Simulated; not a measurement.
Theory: DFT PBE, scalar-relativistic, plane waves, PAW. All cells share a 420 eV cutoff and Γ-centred k meshes spaced at most about 0.3 Å⁻¹ (about 0.25 or finer for metals, 2π included). Spin is collinear.

Each guess is relaxed in cell and atoms at zero pressure, on a coarse mesh first where it starts far from rest and then on a converged one. The steps can't lower the symmetry of the start, but it can rise. Energies are static (0 K, no zero-point motion).

Two unrelaxed guesses for WF3:

Guess 1.

Space group R-3m:H (No. 166). a = 5.141 Å, b = 5.141 Å, c = 6.705 Å, α = 90.00°, β = 90.00°, γ = 120.00°
```
atom  site  symmetry       x       y       z
   W    3a       -3m  0.0000  0.0000  0.0000
   F    9d      .2/m  0.1667  0.3333  0.8333
```

Guess 2.

Space group Fm-3m (No. 225). a = 6.406 Å, b = 6.406 Å, c = 6.406 Å, α = 90.00°, β = 90.00°, γ = 90.00°
```csv
atom,site,symmetry,x,y,z
W,4a,m-3m,0.0000,0.0000,0.0000
F,4b,m-3m,0.5000,0.0000,0.0000
F,8c,-43m,0.2500,0.2500,0.7500
```

Question: Do they relax into the same structure? If not, which is lower?

Answer: No. Guess 1 ends lower, by 0.91 eV/atom. Guess 1: R-3m at 12.8 Å³/atom → Pm-3m (ReO3 type) at 17.9 Å³/atom; Guess 2: Fm-3m at 16.4 Å³/atom → Fm-3m (BiF3 (D0_3) type) at 10.3 Å³/atom. Counting F atoms around W (those within 1.25 times the shortest such distance or 1.15 times the sum of covalent radii, 1.27 where that leaves under three; a plus sign parts nearer from farther groups), the end of guess 1 has W 6 and the end of guess 2 has W 8+6. End of guess 1. Conventional cell: a = 4.152 Å. W has 6 F at 2.08 Å; F has 2 W at 2.08 Å. End of guess 2. Conventional cell: a = 5.479 Å. W has 8 F at 2.37 Å and 6 F at 2.74 Å; around F on a site of symmetry m-3m lie 8 F at 2.37 Å and 6 W at 2.74 Å; F on a site of symmetry -43m has 4 F at 2.37 Å, 4 W at 2.37 Å and 6 F at 2.74 Å.

Ends held by symmetry can be saddle points. Neither end is the lowest form computed: that has space group C2/m (No. 12) and lies 288 meV/atom below the better end. These runs have no spin–orbit coupling, which can matter for W. The magnetic state reached may not be the lowest. Some structure types and database cells were kept out of the candidates from the start, so a known form may be missing.
